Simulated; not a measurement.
All numbers below come from an electronic-structure code, DFT PBE, scalar-relativistic, plane waves, PAW. All cells share a 420 eV cutoff and Γ-centred k meshes spaced at most about 0.3 Å⁻¹ (about 0.25 or finer for metals, 2π included). No spin polarisation.

Each guess is relaxed in cell and atoms at zero pressure, on a coarse mesh first where it starts far from rest and then on a converged one. The steps can't lower the symmetry of the start, but it can rise. Energies are static (0 K, no zero-point motion).

Two unrelaxed guesses for Sb₅Se:

A.

```
CELL_PARAMETERS angstrom
3.55079 0.00000 0.00000
0.00000 3.55079 0.00000
0.00000 0.00000 15.04102
ATOMIC_POSITIONS crystal
Sb 0.50000 0.50000 0.33448
Sb 0.50000 0.50000 0.66552
Sb 0.00000 0.00000 0.17599
Sb 0.00000 0.00000 0.82401
Sb 0.00000 0.00000 0.50000
Se 0.50000 0.50000 0.00000
```

B.

```
CELL_PARAMETERS angstrom
0.00000 4.53645 4.53645
4.53645 0.00000 4.53645
4.53645 4.53645 0.00000
ATOMIC_POSITIONS crystal
Sb 0.25000 0.25000 0.25000
Sb 0.12616 0.62461 0.62461
Sb 0.62461 0.62461 0.62461
Sb 0.62461 0.62461 0.12616
Sb 0.62461 0.12616 0.62461
Se 0.00000 0.00000 0.00000
```

**Question.** Where do they end, and which end is lower?

**Answer.** A ends lower, by 258 meV/atom. A: P4/mmm at 31.6 Å³/atom → P4/mmm at 26.2 Å³/atom; B: F-43m at 31.1 Å³/atom → F-43m at 28.1 Å³/atom. Counting Sb atoms around Se (those within 1.25 times the shortest such distance or 1.15 times the sum of covalent radii; a plus sign parts nearer from farther groups; the shortest distance is added where it is long for a bond), the end of A has Se 8+2 from 3.2 Å and the end of B has Se 16 from 3.6 Å. The end of B holds Sb–Sb bonds in all directions (shortest 3.05 Å); in the end of A the shortest Sb–Sb distance is 3.24 Å, near bonding range too. End of A. Conventional cell: a = 3.743 Å, c = 11.244 Å. Sb on a site of symmetry 4mm is surrounded by 8 Sb at 3.24–3.30 Å, 1 Se at 3.66 Å and 5 Sb at 3.74–3.93 Å; around Sb on a second site of symmetry 4mm lie 4 Se at 3.20 Å, 4 Sb at 3.24 Å and 6 Sb at 3.59–3.83 Å; Se is surrounded by 8 Sb at 3.20 Å, 2 Sb at 3.66 Å and 4 Se at 3.74 Å; 1 more site not described. End of B. Conventional cell: a = 8.764 Å. Around Sb on a site of symmetry -43m lie 12 Sb at 3.64 Å and 4 Se at 3.80 Å; around Sb on a site of symmetry 3m lie 6 Sb at 3.05–3.15 Å, 3 Se at 3.63 Å and 3 Sb at 3.64 Å; Se is surrounded by 16 Sb at 3.63–3.80 Å (long contacts).

Ends held by symmetry can be saddle points. Neither end is the lowest form computed: that has space group P-6m2 (No. 187) and lies 86 meV/atom below the better end. Even the lowest of the cells shown lies +0.21 eV/atom against the elements. Spin–orbit coupling, which can matter for Sb, is left out. Some structure types and database cells were kept out of the candidates from the start, so a known form may be missing.
